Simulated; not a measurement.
InAs (honeycomb monolayer), relaxed with r2SCAN: 6 runs, each a construction of maximally localised Wannier functions. In-plane lattice: a = 4.316 Å, b = 4.316 Å, γ = 120.0°; thickness between the outer nuclei 0.60 Å. In is surrounded by 3 As at 2.56 Å; As is surrounded by 3 In at 2.56 Å. Values at 0 K without nuclear motion; no magnetic order is allowed, and the phase may be a hypothetical one.

```
CELL_PARAMETERS angstrom
4.31557 0.00000 0.00000
-2.15778 3.73739 0.00000
0.00000 0.00000 24.60000
ATOMIC_POSITIONS crystal
In 0.33333 0.66667 0.32104
As 0.66667 0.33333 0.34562
```
Periodic in the plane only; c spans the vacuum.

Windows count from the top of the filled bands; a dash means that no such window was set (without an outer window there is no disentanglement). Rows marked drawn have settings drawn at random (some not listed).

| functional | SCF mesh | trial orbitals | functions | mesh | window (eV) | frozen (eV) | settings | Ω total (Å²) | Ω invariant (Å²) | largest spread (Å²) | least projectability | interpolation miss of the model's filled bands (eV, to the nearest computed level) |
| --- | --- | --- | --- | --- | --- | --- | --- | --- | --- | --- | --- | --- |
| PBE | 6×6×1 | As s, As p | 4 | 6×6×1 | – | – | chosen | 10.18 | 9.15 | 2.88 | 0.65 | 0.140 |
| r2SCAN | 6×6×1 | As p | 3 | 6×6×1 | – | – | chosen | 10.56 | 10.14 | 3.52 | 0.62 | 0.117 |
| PBE+SOC | 6×6×1 | As s, As p | 8 | 6×6×1 | – | – | chosen | 20.39 | 18.31 | 2.88 | 0.64 | – |
| PBE | 6×6×1 | As s, As p | 4 | 7×7×1 | – | – | drawn | 10.48 | 9.45 | 2.91 | 0.63 | 0.112 |

Question: Estimate from these rows what the further settings give.
```
functional  SCF mesh  trial orbitals  functions   mesh  window (eV)  frozen (eV)  settings
       PBE     6×6×1            As p          3  6×6×1            –            –    chosen
    r2SCAN     6×6×1      As s, As p          4  6×6×1            –            –    chosen
```

Answer:
```
functional  SCF mesh  trial orbitals  functions   mesh  window (eV)  frozen (eV)  settings  Ω total (Å²)  Ω invariant (Å²)  largest spread (Å²)  least projectability  interpolation miss of the model's filled bands (eV, to the nearest computed level)
       PBE     6×6×1            As p          3  6×6×1            –            –    chosen         10.89             10.41                 3.63                  0.59                                                                               0.145
    r2SCAN     6×6×1      As s, As p          4  6×6×1            –            –    chosen          9.86              8.86                 2.80                  0.67                                                                               0.108
```

Only the levels marked +SOC include spin-orbit coupling.

Timing: 6 timed runs behind this (inputs of 2 atoms) took 6.3 to 33 s of wall time each (median 10 s), on 4 threads of Arm Neoverse V1. Launch command: `dft run input.yaml --threads 4 --pin off --max-ram 5529MiB --backend cpu --events-out ev --progress --plain --runs-dir out`. The hosts were shared, so the times are rough. The program was a development build.
